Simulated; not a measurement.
These are results of an electronic-structure code, DFT PBE, scalar-relativistic, plane waves, PAW, not measurements. All cells share a 420 eV cutoff and Γ-centred k meshes spaced at most about 0.3 Å⁻¹ (about 0.25 or finer for metals, 2π included). Collinear spin in cells that started with moments and kept them past the coarse steps, no spin elsewhere.

Temperature and zero-point effects are left out. All come from trial cells, and lower structures may exist.

Question: These unrelaxed guesses for TiW₃C₄ are each relaxed within their symmetry. Order them by the energy at which they end, lowest first.
1.

```cif
data_structure
_symmetry_space_group_name_H-M 'P-6m2'
_symmetry_Int_Tables_number 187
_cell_length_a 3.2635
_cell_length_b 3.2635
_cell_length_c 12.7400
_cell_angle_alpha 90.000
_cell_angle_beta 90.000
_cell_angle_gamma 120.000
_cell_volume 117.51
loop_
_atom_site_label
_atom_site_type_symbol
_atom_site_symmetry_multiplicity
_atom_site_Wyckoff_symbol
_atom_site_fract_x
_atom_site_fract_y
_atom_site_fract_z
_atom_site_occupancy
Ti1 Ti 1 a 0.00000 0.00000 0.00000 1
W1 W 2 g 0.00000 0.00000 0.75000 1
W2 W 1 b 0.00000 0.00000 0.50000 1
C1 C 2 i 0.66667 0.33333 0.87500 1
C2 C 2 i 0.66667 0.33333 0.37500 1
```

2.

```cif
data_structure
_symmetry_space_group_name_H-M 'P4/mmm'
_symmetry_Int_Tables_number 123
_cell_length_a 3.4634
_cell_length_b 3.4634
_cell_length_c 9.7961
_cell_angle_alpha 90.000
_cell_angle_beta 90.000
_cell_angle_gamma 90.000
_cell_volume 117.51
loop_
_atom_site_label
_atom_site_type_symbol
_atom_site_symmetry_multiplicity
_atom_site_Wyckoff_symbol
_atom_site_fract_x
_atom_site_fract_y
_atom_site_fract_z
_atom_site_occupancy
Ti1 Ti 1 d 0.50000 0.50000 0.50000 1
W1 W 2 g 0.00000 0.00000 0.75000 1
W2 W 1 c 0.50000 0.50000 0.00000 1
C1 C 1 a 0.00000 0.00000 0.00000 1
C2 C 2 h 0.50000 0.50000 0.25000 1
C3 C 1 b 0.00000 0.00000 0.50000 1
```

3.

```cif
data_structure
_symmetry_space_group_name_H-M 'P-6m2'
_symmetry_Int_Tables_number 187
_cell_length_a 6.5323
_cell_length_b 6.5323
_cell_length_c 3.1798
_cell_angle_alpha 90.000
_cell_angle_beta 90.000
_cell_angle_gamma 120.000
_cell_volume 117.51
loop_
_atom_site_label
_atom_site_type_symbol
_atom_site_symmetry_multiplicity
_atom_site_Wyckoff_symbol
_atom_site_fract_x
_atom_site_fract_y
_atom_site_fract_z
_atom_site_occupancy
Ti1 Ti 1 a 0.00000 0.00000 0.00000 1
W1 W 3 j 0.50000 0.00000 0.00000 1
C1 C 3 k 0.83333 0.16667 0.50000 1
C2 C 1 d 0.33333 0.66667 0.50000 1
```

Answer: 1 (ends in P-6m2, 0 meV/atom), 3 (ends in P-6m2, 61 meV/atom), 2 (ends in P4/mmm, 84 meV/atom).

Spin–orbit coupling, which can matter for W, is left out. The magnetic state reached may not be the lowest. Cells relaxed within their symmetry can be saddle points. Some types were kept out of the candidates beforehand, so the set may lack a known form.

Cost: 3 of the runs behind this (PBE cell relaxation; inputs of 8 atoms) needed 2.1 to 5.7 min of wall time each, on one thread of Intel Xeon Platinum 8259CL (Skylake/Cascade Lake). Launch command: `dft run input.yaml --threads 1 --pin off --max-ram 2560MiB --backend cpu --events-out ev --progress --plain --runs-dir out`. The hosts were shared with other jobs. The program was a development build.
